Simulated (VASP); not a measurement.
# CH₄O, nudged elastic band: which settings are enough?

CH₄O, molecule in box, 6 atoms in the cell. RPBE, nudged elastic band; PAW potentials C, O, H (PBE set). VASP 6.6.1.

Wanted: barrier within 0.02 eV.

Path: methyl rotation in CH3OH.

The series start from Force threshold EDIFFG (eV/Å): -0.05; Optimiser of the band: quasi-Newton, POTIM 0.3; Spring constant SPRING: -5; First guess of the path: IDPP; Moving images: 3. Each series keeps the choices made before it, and each single choice may use up half of a tolerance. Times cover all steps of a run.

## Force threshold EDIFFG (eV/Å)

| Force threshold EDIFFG (eV/Å) | Barrier (eV) | Time (s) |
|---|---|---|
| -0.3 | 0.047 | 102 |
| -0.1 | 0.043 | 113 |
| -0.05 | 0.042 | 327 |
| -0.02 (reference) | 0.042 | 455 |

Chosen: -0.3, the loosest value from which every tighter one stays within half of the tolerance.

## Optimiser of the band

| Optimiser of the band | Barrier (eV) | Time (s) |
|---|---|---|
| quasi-Newton, POTIM 0.3 | 0.047 | 102 |
| quasi-Newton, POTIM 0.5 | 0.044 | 108 |
| quasi-Newton, POTIM 0.3, 2 steps kept | 0.047 | 102 |
| velocity quench, POTIM 0.1 | 0.046 | 106 |
| damped dynamics, POTIM 0.2, SMASS 0.8 | 0.038 | 948 |
| damped dynamics, POTIM 0.1, SMASS 2 (steepest descent) | 0.050 | 106 |

Chosen: quasi-Newton, POTIM 0.3; no other choice that stays within half of the tolerance saves 30 % of the time.

## Spring constant SPRING

| Spring constant SPRING | Barrier (eV) | Time (s) |
|---|---|---|
| -5 | 0.047 | 102 |
| -1 | 0.047 | 101 |
| -15 | 0.047 | 101 |
| 0 | 0.047 | 100 |

Chosen: -5.

## First guess of the path

| First guess of the path | Barrier (eV) |
|---|---|
| IDPP | 0.047 |
| linear | 0.043 |
| linear, without the guessed midpoint | no result |

Chosen: IDPP.

## Moving images

| Moving images | Barrier (eV) |
|---|---|
| 1 | 0.046 |
| 3 | 0.047 |
| 5 | 0.044 |
| 7 (reference) | 0.044 |

Chosen: 1.

## All choices together

| Input | Barrier (eV) |
|---|---|
| conjugate gradient (naive) | 0.042 |
| chosen settings | 0.046 |
| reference settings throughout | 0.042 |

The tolerance is met.

## The input

INCAR.step1:
```
PREC = Normal
ENCUT = 400
EDIFF = 1E-6
ISMEAR = 0
SIGMA = 0.01
ISYM = 0
LREAL = False
LASPH = True
NELM = 100
ALGO = Normal
LWAVE = False
LCHARG = False
GGA = RP
IBRION = 2
NSW = 100
ISIF = 2
EDIFFG = -0.02
POTIM = 0.5
```

INCAR.step3:
```
PREC = Normal
ENCUT = 400
EDIFF = 1E-6
ISMEAR = 0
SIGMA = 0.01
ISYM = 0
LREAL = False
LASPH = True
NELM = 100
ALGO = Normal
LWAVE = False
LCHARG = False
GGA = RP
IBRION = 1
POTIM = 0.3
NSW = 200
EDIFFG = -0.3
SPRING = -5
IMAGES = 1
```

KPOINTS:
```
k-points
0
Gamma
  1 1 1
```

00/POSCAR:
```
H4CO
1.0
    9.0000000000      0.0000000000      0.0000000000
    0.0000000000      9.5000000000      0.0000000000
    0.0000000000      0.0000000000      9.0000000000
C O H
1 1 4
Direct
    0.5019140539      0.5688377604      0.4998440609
    0.5026314862      0.4172356996      0.4998373837
    0.3847205918      0.6013108847      0.4998449256
    0.6056218234      0.3861980180      0.4998451654
    0.5559982331      0.6127948228      0.5998620683
    0.5559990762      0.6127978671      0.3998284737
```

01/POSCAR:
```
H4CO
1.0
    9.0000000000      0.0000000000      0.0000000000
    0.0000000000      9.5000000000      0.0000000000
    0.0000000000      0.0000000000      9.0000000000
C O H
1 1 4
Direct
    0.5013881182      0.5682557895      0.4986037878
    0.5013881182      0.4184726316      0.4986037878
    0.4432845626      0.6004027368      0.5992420982
    0.6042397848      0.3879561053      0.4986037878
    0.6141031411      0.6120438947      0.5015471969
    0.4424815397      0.6120438947      0.4024614191
```

02/POSCAR:
```
H4CO
1.0
    9.0000000000      0.0000000000      0.0000000000
    0.0000000000      9.5000000000      0.0000000000
    0.0000000000      0.0000000000      9.0000000000
C O H
1 1 4
Direct
    0.5033380802      0.5693935601      0.5003647806
    0.4981290607      0.4179319522      0.4954893384
    0.5589756175      0.6086314285      0.6017100836
    0.5997626351      0.3831904032      0.4980616453
    0.5592644654      0.6143758425      0.4018583446
    0.3874154057      0.6056518661      0.5015778852
```

POSCAR.step1:
```
H4CO
1.0
    9.0000000000      0.0000000000      0.0000000000
    0.0000000000      9.5000000000      0.0000000000
    0.0000000000      0.0000000000      9.0000000000
C O H
1 1 4
Direct
    0.5021039700      0.5682557895      0.4998436796
    0.5021039700      0.4184726316      0.4998436796
    0.3858968589      0.6004027368      0.4998436796
    0.6049556367      0.3879561053      0.4998436796
    0.5559124145      0.6120438947      0.5989294574
    0.5559124145      0.6120438947      0.4007579018
```

POSCAR.step2:
```
H4CO
1.0
    9.0000000000      0.0000000000      0.0000000000
    0.0000000000      9.5000000000      0.0000000000
    0.0000000000      0.0000000000      9.0000000000
C O H
1 1 4
Direct
    0.4999564145      0.5682557895      0.4986037878
    0.4999564145      0.4184726316      0.4986037878
    0.5580599700      0.6004027368      0.5992420982
    0.6028080811      0.3879561053      0.4986037878
    0.5588629929      0.6120438947      0.4024614191
    0.3872413915      0.6120438947      0.5015471969
```

Commands (each step's output is kept before the next begins):
```
cat potpaw_PBE.64/C/POTCAR potpaw_PBE.64/O/POTCAR potpaw_PBE.64/H/POTCAR > POTCAR
cp INCAR.step1 INCAR
cp POSCAR.step1 POSCAR
mpirun -np 2 vasp_gam > vasp.out
cp POSCAR.step2 POSCAR
mpirun -np 2 vasp_gam > vasp.out
# 00 and 02 hold the relaxed ends, the second shifted as a whole so that the mean position stays; the images between are interpolated (pair-distance (IDPP), through a guessed midpoint)
cp INCAR.step3 INCAR
mpirun -np 1 vasp_gam > vasp.out
```

The naive input happens to agree within the tolerance here, in 261 s.

Limits: a single image in the middle can't show two humps with a dip between them, and says nothing of the springs.

The chosen input took VASP 6.6.1 101 s on 2 cores (Intel Xeon 6975P-C (Granite Rapids)), a shared host.
